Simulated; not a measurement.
Theory: DFT PBE, scalar-relativistic, plane waves, PAW. Several structures of Ge3N were relaxed, and the powder pattern of one of them was computed from 10° to 70° in 2θ (λ = 1.5406 Å; lines under 1 % are left out).

Cu Kα1 powder pattern (kinematic, no thermal factors).
| 2θ (°) | relative intensity |
| --- | --- |
| 22.29 | 21 |
| 31.73 | 17 |
| 39.13 | 100 |
| 45.49 | 48 |
| 51.22 | 10 |
| 56.53 | 7 |
| 66.29 | 30 |

Question: Which structure gives it?
A. Space group P6_3/mcm (No. 193), hexagonal, a = 5.137 Å, c = 5.723 Å. Around Ge lie 2 N at 2.25 Å; around N lie 6 Ge at 2.25 Å and 2 N at 2.86 Å.
B. Space group Pm-3m (No. 221), cubic, a = 3.985 Å. Around Ge lie 4 N at 2.82 Å and 8 Ge at 2.82 Å; N has 12 Ge at 2.82 Å (long against the sum of covalent radii).
C. Space group R32 (No. 155), trigonal, a = 5.284 Å, c = 8.276 Å. Ge is surrounded by 2 N at 2.28 Å; N has 6 Ge at 2.28 Å.
D. Space group Fm-3m (No. 225), cubic, a = 6.287 Å. Ge on a site of symmetry m-3m has 8 Ge at 2.72 Å and 6 N at 3.14 Å; Ge on a site of symmetry -43m is surrounded by 4 Ge at 2.72 Å, 4 N at 2.72 Å and 6 Ge at 3.14 Å; N has 8 Ge at 2.72 Å and 6 Ge at 3.14 Å (long against the sum of covalent radii).

Answer: B. Its strongest line, at 2θ = 39.13°, has d = λ/(2 sin θ) = 2.300 Å and is the (1 1 1) reflection of the conventional Pm-3m cell with a = 3.985 Å. The others have their strongest lines at 38.4° (A); 33.9° (C); 40.6° (D).

The cells needn't be stable.
